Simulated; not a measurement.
**KInS2: a single-point run**

The task is a single-point run on KInS2. The structure is shown as the input types it. The cell is built on a prototype (ordering on rocksalt) and needn't be the phase found in nature.

Method: density functional or hybrid calculation with the settings of its input, plane waves (as first typed).

2 further runs of the same task are left out: 1 for a known fault of the program, 1 that didn't finish.

**1. The system as given**

Symmetry: R-3m, No. 166, trigonal system. Conventional cell: a = 3.900 Å, b = 3.900 Å, c = 21.856 Å, α = 90.00°, β = 90.00°, γ = 120.00°. K (site symmetry -3m) has 6 S at 3.16 Å as nearest neighbours. In (site symmetry -3m) has 6 S at 2.67 Å as nearest neighbours. Around S (site symmetry 3m) lie 3 In at 2.67 Å and 3 K at 3.16 Å.

Coordinates:

```xyz
4
Lattice="1.9500 1.1258 7.2854 -1.9500 1.1258 7.2854 0.0000 -2.2517 7.2854" Properties=species:S:1:pos:R:3 pbc="T T T"
K     1.9500    1.1258    7.2854
In    0.0000    0.0000   10.9282
S     0.0000    0.0000    5.0696
S     0.0000    0.0000   16.7867
```

**2. Input and run**

Input file input.yaml:

```yaml
crystal:
  lattice:
    - [1.9500110577, 1.1258394091, 7.2854432313]
    - [-1.9500110577, 1.1258394091, 7.2854432313]
    - [0.0, -2.2516788182, 7.2854432313]
  atoms:
    - { symbol: K, position: [1.0, 0.0, 0.0] }
    - { symbol: In, position: [0.5, 0.5, 0.5] }
    - { symbol: S, position: [0.2319521014, 0.2319521014, 0.2319521014] }
    - { symbol: S, position: [0.7680478986, 0.7680478986, 0.7680478986] }
kpoints:
  mp_grid: { grid: [6, 6, 6] }
hamiltonian:
  xc: r2scan
scf:
  occupations: { method: fixed }
  n_extra_bands: 5
  max_iter: 66
output:
  forces: true
  stress: true
  eigenvalues: true
basis:
  ecutwfc: 120
```

Started as:

```bash
$ dft run input.yaml --threads 4 --pin off --max-ram 3686MiB --backend cpu --events-out ev --progress --plain --runs-dir out
```

**Question.** How will this run end, and is anything wrong with its input?

The run converged and reported no error, with warnings (cutoff below recommended). Its log warns: «basis.ecutwfc = 120 eV is below the records' recommended 500 eV ...»

Look at the input: basis.ecutwfc is 120. The cutoff lies far under what these potentials need. The potentials' recommended cutoff is 500 eV.

Run again and compare: delete basis.ecutwfc (the default then holds).

Time and hardware: of two timed runs behind this (inputs of 4 atoms), the shorter took 1.5 s of wall time and the longer 4.5 s, on 4 threads (processor not recorded). For example: r2SCAN single point, 4.5 s. The program was a development build.
